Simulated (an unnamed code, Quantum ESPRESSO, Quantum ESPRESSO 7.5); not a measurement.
# CO in line between two Na chains: ballistic transmission

Aim: the zero-bias transmission with pwcond for this junction: CO in line between two Na chains.

Program: Quantum ESPRESSO 7.5. Level of theory: plane-wave DFT, PBE, GBRV ultrasoft pseudopotentials (cross-check by the unnamed code with PAW datasets). Results are calculated unless marked as measured.

## 1. Starting point

The cell holds 14 atoms: 12 Na, 1 C and 1 O. Its edges and angles: a = 7.500 Å, b = 7.500 Å, c = 41.638 Å, α = 90.0°, β = 90.0°, γ = 90.0°. Regions: left lead, 6 atoms (6 Na); channel, 2 atoms (1 C and 1 O); right lead, 6 atoms (6 Na). Vacuum lies along a and b. The structure is stacked along c, and the current runs across the ab planes.

Structure file:

```cif
data_structure
_symmetry_space_group_name_H-M 'P 1'
_symmetry_Int_Tables_number 1
_cell_length_a 7.5000
_cell_length_b 7.5000
_cell_length_c 41.6383
_cell_angle_alpha 90.000
_cell_angle_beta 90.000
_cell_angle_gamma 90.000
_cell_volume 2342.15
loop_
_atom_site_label
_atom_site_type_symbol
_atom_site_fract_x
_atom_site_fract_y
_atom_site_fract_z
_atom_site_occupancy
Na1 Na 0.50000 0.50000 0.00000 1
Na2 Na 0.50000 0.50000 0.07925 1
Na3 Na 0.50000 0.50000 0.15851 1
Na4 Na 0.50000 0.50000 0.23776 1
Na5 Na 0.50000 0.50000 0.31702 1
Na6 Na 0.50000 0.50000 0.39627 1
C7 C 0.50000 0.50000 0.44777 1
O8 O 0.50000 0.50000 0.47562 1
Na9 Na 0.50000 0.50000 0.52448 1
Na10 Na 0.50000 0.50000 0.60373 1
Na11 Na 0.50000 0.50000 0.68298 1
Na12 Na 0.50000 0.50000 0.76224 1
Na13 Na 0.50000 0.50000 0.84149 1
Na14 Na 0.50000 0.50000 0.92075 1
```

## 2. Self-consistent run

One periodic cell holds a stretch of lead, the junction and more lead; the atoms stay as built.

scf.in

```
&control
  prefix = 'scf'
  outdir = './out'
  pseudo_dir = './pseudo'
  calculation = 'scf'
  tprnfor = .true.
/
&system
  ibrav = 0
  nat = 14
  ntyp = 3
  ecutwfc = 34
  ecutrho = 170
  occupations = 'smearing'
  smearing = 'mv'
  degauss = 0.01
/
&electrons
  conv_thr = 1e-07
  mixing_beta = 0.25
  electron_maxstep = 120
  mixing_mode = 'local-TF'
/
ATOMIC_SPECIES
  Na  22.9898  na_pbe_v1.5.uspp.F.UPF
  C   12.0110  c_pbe_v1.2.uspp.F.UPF
  O   15.9990  o_pbe_v1.2.uspp.F.UPF
CELL_PARAMETERS angstrom
  7.50000000000000 0.00000000000000 0.00000000000000
  0.00000000000000 7.50000000000000 0.00000000000000
  0.00000000000000 0.00000000000000 41.63829999999999
ATOMIC_POSITIONS crystal
  Na  0.500000000000 0.500000000000 0.000000000000
  Na  0.500000000000 0.500000000000 0.079253956093
  Na  0.500000000000 0.500000000000 0.158507912187
  Na  0.500000000000 0.500000000000 0.237761868280
  Na  0.500000000000 0.500000000000 0.317015824373
  Na  0.500000000000 0.500000000000 0.396269780467
  C   0.500000000000 0.500000000000 0.447765638847
  O   0.500000000000 0.500000000000 0.475624605231
  Na  0.500000000000 0.500000000000 0.524476263440
  Na  0.500000000000 0.500000000000 0.603730219533
  Na  0.500000000000 0.500000000000 0.682984175627
  Na  0.500000000000 0.500000000000 0.762238131720
  Na  0.500000000000 0.500000000000 0.841492087813
  Na  0.500000000000 0.500000000000 0.920746043907
K_POINTS automatic
  1 1 3 0 0 0
```

Started as:

```bash
OMP_NUM_THREADS=1 mpirun -n 4 pw.x -nk 1 -in scf.in > scf.out
```

What it wrote:

```text
Program PWSCF v.7.5 starts
[citation notice left out]

     Parallel version (MPI & OpenMP), running on       4 processor cores
     Number of MPI processes:                 4
     Threads/MPI process:                     1

     MPI processes distributed on     1 nodes
[...]
Current dimensions of program PWSCF are:
     Max number of different atomic species (ntypx) = 10
     Max number of k-points (npk) =  40000
     Max angular momentum in pseudopotentials (lmaxx) =  4
     Message from routine setup:
     using ibrav=0 with symmetry is DISCOURAGED, use correct ibrav instead

     R & G space division:  proc/nbgrp/npool/nimage =       4
     Subspace diagonalization in iterative solution of the eigenvalue problem:
     a serial algorithm will be used

     Parallelization info
     --------------------
     sticks:   dense  smooth     PW     G-vecs:    dense   smooth      PW
     Min         677     544    138               147931   105844   13426
     Max         678     545    139               147962   105861   13439
     Sum        2709    2177    553               591763   423405   53731

     Using Slab Decomposition

     bravais-lattice index     =            0
     lattice parameter (alat)  =      14.1729  a.u.
     unit-cell volume          =   15805.6412 (a.u.)^3
     number of atoms/cell      =           14
     number of atomic types    =            3
     number of electrons       =       118.00
     number of Kohn-Sham states=           71
     kinetic-energy cutoff     =      34.0000  Ry
     charge density cutoff     =     170.0000  Ry
     scf convergence threshold =      1.0E-07
     mixing beta               =       0.2500
     number of iterations used =            8  local-TF  mixing
     Exchange-correlation= SLA  PW   PBE  PBE
                           (   1   4   3   4   0   0   0)

     celldm(1)=  14.172946  celldm(2)=   0.000000  celldm(3)=   0.000000
     celldm(4)=   0.000000  celldm(5)=   0.000000  celldm(6)=   0.000000

     crystal axes: (cart. coord. in units of alat)
               a(1) = (   1.000000   0.000000   0.000000 )
               a(2) = (   0.000000   1.000000   0.000000 )
               a(3) = (   0.000000   0.000000   5.551773 )

     reciprocal axes: (cart. coord. in units 2 pi/alat)
               b(1) = (  1.000000  0.000000  0.000000 )
               b(2) = (  0.000000  1.000000  0.000000 )
               b(3) = (  0.000000  0.000000  0.180123 )

     PseudoPot. # 1 for Na read from file:
     ./pseudo/na_pbe_v1.5.uspp.F.UPF
     Pseudo is Ultrasoft, Zval =  9.0
     Generated by new atomic code, or converted to UPF format
     Using radial grid of  819 points,  5 beta functions with:
                l(1) =   0
                l(2) =   0
                l(3) =   1
                l(4) =   1
                l(5) =   2
     Q(r) pseudized with  8 coefficients,  rinner =    1.250   1.250   1.250
                                                       1.250   1.250

     PseudoPot. # 2 for C  read from file:
     ./pseudo/c_pbe_v1.2.uspp.F.UPF
     Pseudo is Ultrasoft + core correction, Zval =  4.0
     Generated by new atomic code, or converted to UPF format
     Using radial grid of  721 points,  4 beta functions with:
                l(1) =   0
                l(2) =   0
                l(3) =   1
                l(4) =   1
     Q(r) pseudized with  8 coefficients,  rinner =    1.100   1.100   1.100

     PseudoPot. # 3 for O  read from file:
     ./pseudo/o_pbe_v1.2.uspp.F.UPF
     Pseudo is Ultrasoft + core correction, Zval =  6.0
     Generated by new atomic code, or converted to UPF format
     Using radial grid of  737 points,  5 beta functions with:
                l(1) =   0
                l(2) =   0
                l(3) =   1
                l(4) =   1
                l(5) =   2
     Q(r) pseudized with  8 coefficients,  rinner =    0.900   0.900   0.900
                                                       0.900   0.900

     atomic species   valence    mass     pseudopotential
     Na                9.00    22.98980     Na( 1.00)
     C                 4.00    12.01100     C ( 1.00)
     O                 6.00    15.99900     O ( 1.00)

      8 Sym. Ops. (no inversion) found

   Cartesian axes

     site n.     atom                  positions (alat units)
         1        Na     tau(   1) = (   0.5000000   0.5000000   0.0000000  )
         2        Na     tau(   2) = (   0.5000000   0.5000000   0.4400000  )
         3        Na     tau(   3) = (   0.5000000   0.5000000   0.8800000  )
         4        Na     tau(   4) = (   0.5000000   0.5000000   1.3200000  )
         5        Na     tau(   5) = (   0.5000000   0.5000000   1.7600000  )
         6        Na     tau(   6) = (   0.5000000   0.5000000   2.2000000  )
         7        C      tau(   7) = (   0.5000000   0.5000000   2.4858933  )
         8        O      tau(   8) = (   0.5000000   0.5000000   2.6405600  )
         9        Na     tau(   9) = (   0.5000000   0.5000000   2.9117733  )
        10        Na     tau(  10) = (   0.5000000   0.5000000   3.3517733  )
        11        Na     tau(  11) = (   0.5000000   0.5000000   3.7917733  )
        12        Na     tau(  12) = (   0.5000000   0.5000000   4.2317733  )
        13        Na     tau(  13) = (   0.5000000   0.5000000   4.6717733  )
        14        Na     tau(  14) = (   0.5000000   0.5000000   5.1117733  )

     number of k points=     2  Marzari-Vanderbilt smearing, width (Ry)=  0.0100
                       cart. coord. in units 2pi/alat
        k(    1) = (   0.0000000   0.0000000   0.0000000), wk =   0.6666667
        k(    2) = (   0.0000000   0.0000000   0.0600409), wk =   1.3333333

     Dense  grid:   591763 G-vectors     FFT dimensions: (  60,  60, 360)

     Smooth grid:   423405 G-vectors     FFT dimensions: (  54,  54, 300)

     Estimated max dynamical RAM per process >     490.68 MB

     Estimated total dynamical RAM >       1.92 GB

     Initial potential from superposition of free atoms

     starting charge     117.9245, renormalised to     118.0000

     negative rho (up, down):  2.351E-05 0.000E+00
     Starting wfcs are   68 randomized atomic wfcs +    3 random wfcs

     total cpu time spent up to now is        2.3 secs

     per-process dynamical memory:   169.3 Mb

     Self-consistent Calculation

     iteration #  1     ecut=    34.00 Ry     beta= 0.25
     Davidson diagonalization with overlap
     ethr =  1.00E-02,  avg # of iterations =  7.5

     negative rho (up, down):  5.579E-07 0.000E+00

     total cpu time spent up to now is        8.5 secs

[...]
iteration #  3     ecut=    34.00 Ry     beta= 0.25
[...]
total energy              =   -1187.34978597 Ry
     estimated scf accuracy    <       0.44222487 Ry

     iteration #  4     ecut=    34.00 Ry     beta= 0.25
[...]
total energy              =   -1187.32358319 Ry
     estimated scf accuracy    <       1.00056004 Ry

     iteration #  5     ecut=    34.00 Ry     beta= 0.25
[...]
total energy              =   -1187.38907795 Ry
     estimated scf accuracy    <       0.28210369 Ry

     iteration #  6     ecut=    34.00 Ry     beta= 0.25
[...]
total energy              =   -1187.38557358 Ry
     estimated scf accuracy    <       0.30073296 Ry

     iteration #  7     ecut=    34.00 Ry     beta= 0.25
[...]
total energy              =   -1187.37365839 Ry
     estimated scf accuracy    <       0.27549741 Ry

     iteration #  8     ecut=    34.00 Ry     beta= 0.25
[...]
total energy              =   -1187.37300944 Ry
     estimated scf accuracy    <       0.23358303 Ry

     iteration #  9     ecut=    34.00 Ry     beta= 0.25
[...]
total energy              =   -1187.35528068 Ry
     estimated scf accuracy    <       0.21310602 Ry

     iteration # 10     ecut=    34.00 Ry     beta= 0.25
[...]
total energy              =   -1187.36371571 Ry
     estimated scf accuracy    <       0.15565475 Ry

     iteration # 11     ecut=    34.00 Ry     beta= 0.25
[...]
total energy              =   -1187.36248008 Ry
     estimated scf accuracy    <       0.09569987 Ry

     iteration # 12     ecut=    34.00 Ry     beta= 0.25
[...]
total energy              =   -1187.36272071 Ry
     estimated scf accuracy    <       0.01111041 Ry

     iteration # 13     ecut=    34.00 Ry     beta= 0.25
[...]
c_bands:  1 eigenvalues not converged
[...]
total energy              =   -1187.36288473 Ry
     estimated scf accuracy    <       0.00010281 Ry

     iteration # 14     ecut=    34.00 Ry     beta= 0.25
[...]
c_bands:  1 eigenvalues not converged
[...]
total energy              =   -1187.36287106 Ry
     estimated scf accuracy    <       0.00068352 Ry

     iteration # 15     ecut=    34.00 Ry     beta= 0.25
[...]
total energy              =   -1187.36291710 Ry
     estimated scf accuracy    <       0.00090512 Ry

     iteration # 16     ecut=    34.00 Ry     beta= 0.25
[...]
total energy              =   -1187.36290742 Ry
     estimated scf accuracy    <       0.00158628 Ry

     iteration # 17     ecut=    34.00 Ry     beta= 0.25
[...]
total energy              =   -1187.36288385 Ry
     estimated scf accuracy    <       0.00083735 Ry

     iteration # 18     ecut=    34.00 Ry     beta= 0.25
[...]
total energy              =   -1187.36289772 Ry
     estimated scf accuracy    <       0.00003542 Ry

     iteration # 19     ecut=    34.00 Ry     beta= 0.25
[...]
total energy              =   -1187.36289850 Ry
     estimated scf accuracy    <       0.00000569 Ry

     iteration # 20     ecut=    34.00 Ry     beta= 0.25
[...]
total energy              =   -1187.36289865 Ry
     estimated scf accuracy    <       0.00000016 Ry

     iteration # 21     ecut=    34.00 Ry     beta= 0.25
[...]
total energy              =   -1187.36289868 Ry
     estimated scf accuracy    <       0.00000014 Ry

     iteration # 22     ecut=    34.00 Ry     beta= 0.25
[...]
End of self-consistent calculation

          k = 0.0000 0.0000 0.0000 ( 52923 PWs)   bands (ev):

   -55.8875 -55.7439 -55.6943 -55.6580 -55.6012 -55.5836 -55.5513 -55.5364
   -55.4991 -55.4747 -55.3576 -55.3026 -28.3084 -27.8183 -27.8183 -27.6840
   -27.6840 -27.6703 -27.6138 -27.6101 -27.6101 -27.5970 -27.5799 -27.5735
   -27.5735 -27.5265 -27.5171 -27.5171 -27.5128 -27.4993 -27.4993 -27.4755
   -27.4671 -27.4671 -27.4518 -27.4518 -27.4450 -27.4166 -27.4147 -27.4147
   -27.3946 -27.3902 -27.3902 -27.2805 -27.2730 -27.2730 -27.2291 -27.2173
   -27.2173 -14.0262 -10.9506 -10.9506  -9.0216  -2.9463  -2.8787  -2.7632
    -2.6052  -2.3933  -2.1515  -2.0300  -2.0300  -1.8693  -1.5092  -1.1543
    -0.6885  -0.4107   0.0445   0.1270   0.1270   0.1910   0.1912

          k = 0.0000 0.0000 0.0600 ( 52938 PWs)   bands (ev):

   -55.8875 -55.7439 -55.6943 -55.6580 -55.6012 -55.5836 -55.5513 -55.5364
   -55.4991 -55.4747 -55.3576 -55.3026 -28.3084 -27.8183 -27.8183 -27.6840
   -27.6840 -27.6703 -27.6138 -27.6101 -27.6101 -27.5971 -27.5799 -27.5735
   -27.5735 -27.5265 -27.5171 -27.5171 -27.5128 -27.4993 -27.4993 -27.4755
   -27.4670 -27.4670 -27.4518 -27.4518 -27.4451 -27.4167 -27.4147 -27.4147
   -27.3947 -27.3902 -27.3902 -27.2805 -27.2730 -27.2730 -27.2291 -27.2173
   -27.2173 -14.0262 -10.9506 -10.9506  -9.0216  -2.9465  -2.8778  -2.7650
    -2.6029  -2.3953  -2.1514  -2.0300  -2.0300  -1.8652  -1.5217  -1.1257
    -0.7535  -0.2988  -0.0616   0.1304   0.1305   0.1781   0.1783

     the Fermi energy is    -2.0972 ev

!    total energy              =   -1187.36289869 Ry
     estimated scf accuracy    <       0.00000002 Ry
     smearing contrib. (-TS)   =      -0.00550036 Ry
     internal energy E=F+TS    =   -1187.35739833 Ry

     The total energy is F=E-TS. E is the sum of the following terms:
     one-electron contribution =   -1652.90651845 Ry
     hartree contribution      =     815.93779774 Ry
     xc contribution           =    -181.65316333 Ry
     ewald contribution        =    -168.73551430 Ry

     convergence has been achieved in  22 iterations

     Forces acting on atoms (cartesian axes, Ry/au):

     atom    1 type  1   force =     0.00000000    0.00000000    0.00075053
     atom    2 type  1   force =     0.00000000    0.00000000   -0.00086320
     atom    3 type  1   force =     0.00000000    0.00000000    0.00117133
     atom    4 type  1   force =     0.00000000    0.00000000   -0.00169617
     atom    5 type  1   force =     0.00000000    0.00000000    0.00192034
     atom    6 type  1   force =     0.00000000    0.00000000   -0.06173474
     atom    7 type  2   force =     0.00000000    0.00000000   -0.02279121
     atom    8 type  3   force =     0.00000000    0.00000000    0.03040622
     atom    9 type  1   force =     0.00000000    0.00000000    0.05577519
     atom   10 type  1   force =     0.00000000    0.00000000   -0.00408449
     atom   11 type  1   force =     0.00000000    0.00000000    0.00264248
     atom   12 type  1   force =     0.00000000    0.00000000   -0.00172944
     atom   13 type  1   force =     0.00000000    0.00000000    0.00110661
     atom   14 type  1   force =     0.00000000    0.00000000   -0.00087344

     Total force =     0.091673     Total SCF correction =     0.000382

[...]
=------------------------------------------------------------------------------=
   JOB DONE.
=------------------------------------------------------------------------------=
```

Elapsed: 2 min, on 4 MPI ranks of Arm Neoverse V2, shared host; peak memory 1.9 GiB.

This step gave:

| Quantity | Value |
| --- | --- |
| free energy | -16154.8952 eV |
| Fermi energy | -2.097 eV |

The program's own clock; routines nest. Time by routine:

```tsv
routine	wall time (s)	calls
PWSCF	118.4	1
electrons	114.5	1
c_bands	66.53	22
cegterg	65.13	44
h_psi	44.47	228
fftw	38.23	16718
vloc_psi	33.38	228
sum_band	23.25	22
newd	11.77	23
mix_rho	10.99	22
calbec	8.24	280
ffts	6.8	1992
h_psi:calbec	5.42	228
add_vuspsi	5.39	228
```

The run needed 22 iterations to bring the estimated error under 1e-07 Ry; the largest force on any atom, held or free, is 1.59 eV/Å.

[end of part 1 of 4]

[Logs are printed without paths, hosts, clocks, repeated set-up lines and the standing remarks that a program may print on its own settings, such as how far it seeks lower states.]

[Hosts, paths, dates, database ids (printed as entryN), source tags and the programs' standing remarks are cut or masked in the printed files.]

[Maps of the electrostatic potential energy from the unnamed code leave out the sawtooth potential of an applied field or a dipole correction, so their vacuum need not be flat; planar profiles and work functions include it.]
